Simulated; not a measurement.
This log comes from an electronic-structure code, run on WSi2N4 as a MoSi2N4-type monolayer. The cell was relaxed with r2SCAN and then strained (uniaxial +3.0 % along x, other directions held), with the atoms relaxed again with r2SCAN; k points keep the names of the unstrained zone.

The cell:
```xyz
7
Lattice="2.9827 0.0000 0.0000 -1.4913 2.5078 0.0000 0.0000 0.0000 37.7608" Properties=species:S:1:pos:R:3 pbc="T T F"
W     0.0000   -0.0217   13.0000
N     0.0000    1.6566   14.2387
N     0.0000    1.6566   11.7613
Si    0.0000    1.6780   15.9765
Si    0.0000    1.6780   10.0235
N     1.4913    0.8559   16.4523
N     1.4913    0.8559    9.5477
```
Two periodic directions, a and b.

The output, standing remarks left out:
```
scf.n_extra_bands = 5 over 21 filled bands (N_el = 42.0): the run solves 26 bands
Crystal: 7 atoms, lattice volume = 282.451 Å³
Basis set: ecut = 420 eV, 5451 PW (Γ)
Bands: 26, of which v1, the nominal top of the filled ones, is band 21 counted from 1 (20 counted from 0)
Symmetry: 4 space group operations
Space group: Amm2 (ITA 38)
k-points: 43 of 144 (time reversal used)
preconditioner: auto → Resta (q_TF=auto, 1.986 Å⁻¹)  ε∞=2.2  [insulator: Δε(μ)=1.728 eV  σ=0.020 eV  ℏωp=12.9 eV]
Free energy (F): -13198.871890 eV
Fermi energy:    -4.042283 eV
--- Per-component energies (eV) ---
  E_band       = -854.226848
  E_kinetic    = 1072.814764
  E_local      = -147778.659793
  E_nonlocal   = 228.865464
  E_hartree    = 73237.106314
  E_xc         = -622.336207
  E_vxc        = -644.165737
  E_paw        = -10097.909553
  E_vpaw       = -207.326624
  E_ewald      = 70761.246744
--- Forces (eV/Å), atoms counted from 1 ---
  atom   1  W       0.00000    -0.02758      0.00000
  atom   2  N       0.00000      0.00956    -0.09598
  atom   3  N       0.00000      0.00956      0.09598
  atom   4  Si      0.00000    -0.01964      0.04774
  atom   5  Si      0.00000    -0.01964    -0.04774
  atom   6  N       0.00000      0.02387      0.29226
  atom   7  N       0.00000      0.02387    -0.29226
--- 2D stress c σ (N/m, compression-positive) ---
      -10.184771       0.000000       0.000000
        0.000000       0.895532       0.000000
        0.000000       0.000000       0.000000
  P = ½ c Tr σ = -4.6446 N/m
--- Band table (eV; the first three rows and the last of 43) ---
  k-point 0: bands = […, -9.0205, -8.8712, -7.9456, -7.8123, -7.5650, -4.9157, -2.2936, -1.9600 (-1.9600°), -1.6517, -1.6065, …]
  k-point 1: bands = […, -9.1624, -8.9024, -8.0882, -7.9653, -7.4221, -5.0539, -2.2899, -2.2217, -1.7044 (-1.7043°), -1.3951, …]
  k-point 2: bands = […, -8.9524, -8.6485, -8.4423, -8.2197, -7.4407, -5.5520, -2.2579, -2.2035, -1.6440, -0.8753, …]
  k-point 42: bands = […, -10.2328, -8.9327, -8.1832, -7.8165, -7.6034, -5.9485, -2.3594, -0.7606, -0.3857, 0.0996, …]
```

Levels at the listed points, from bands.tsv (eV from the Fermi energy, bands near the gap, counted from 0):
```tsv
# k_distance	band_16	band_17	band_18	band_19	band_20	band_21	band_22	band_23	band_24
# fermi_ev = -4.042283
# [0, 0, 0] at k_distance = 0.000000
# [0.5, 0, 0] at k_distance = 1.225452
# [0.3333333333, 0.3333333333, 0] at k_distance = 1.943499
# [0.34375, 0.328125, 0] at k_distance = 1.965442
# levels_relative_to = fermi_ev
0.000	-4.829	-3.903	-3.770	-3.523	-0.873	1.749	2.082	2.391	2.436
1.225	-5.225	-3.983	-3.319	-3.107	-2.235	1.334	1.847	2.648	3.071
1.943	-5.802	-4.334	-3.698	-3.407	-1.298	0.887	3.684	4.338	4.393
1.965	-5.802	-4.337	-3.695	-3.413	-1.298	0.882	3.668	4.356	4.439
```
In order the rows are Γ, M, K, Γ–K (0.98).

**Question.** What input produced it? Give the YAML.

**Answer.**
```yaml
crystal:
  # lattice and atoms as above
  periodic: [true, true, false]
kpoints:
  mp_grid: { grid: [12, 12, 1] }
  band_path:
    path:
      - [0.0, 0.0, 0.0]
      - [0.5, 0.0, 0.0]
      - [0.3333333333, 0.3333333333, 0.0]
      - [0.34375, 0.328125, 0.0]
    npoints: 1
hamiltonian:
  xc: pbe
scf:
  occupations: { method: fermi_dirac, width: 0.02 }
  n_extra_bands: 5
output:
  forces: true
  stress: true
  eigenvalues: true
```
A stress in N/m and a mesh with one point along c mark a sheet. A single point prints forces and stress when the output block asks for them. Close relatives of this functional can't be ruled out from these lines alone. This is the file that was run; thresholds and some counts can't be read off the log exactly.

Command: `dft run input.yaml --threads 2 --pin off --max-ram 20275MiB --backend cpu --events-out ev --progress --plain --runs-dir out`. Wall time 16 s on 2 threads of AMD EPYC 7R13 Processor (Zen 3), with other jobs on the host, load about 1.3 per core; peak host memory 0.81 GiB.

No spin polarisation. The prototype was imposed, so other structures may be more stable.

Spin-orbit coupling is left out, which matters wherever the heavy atoms make up the band edges.
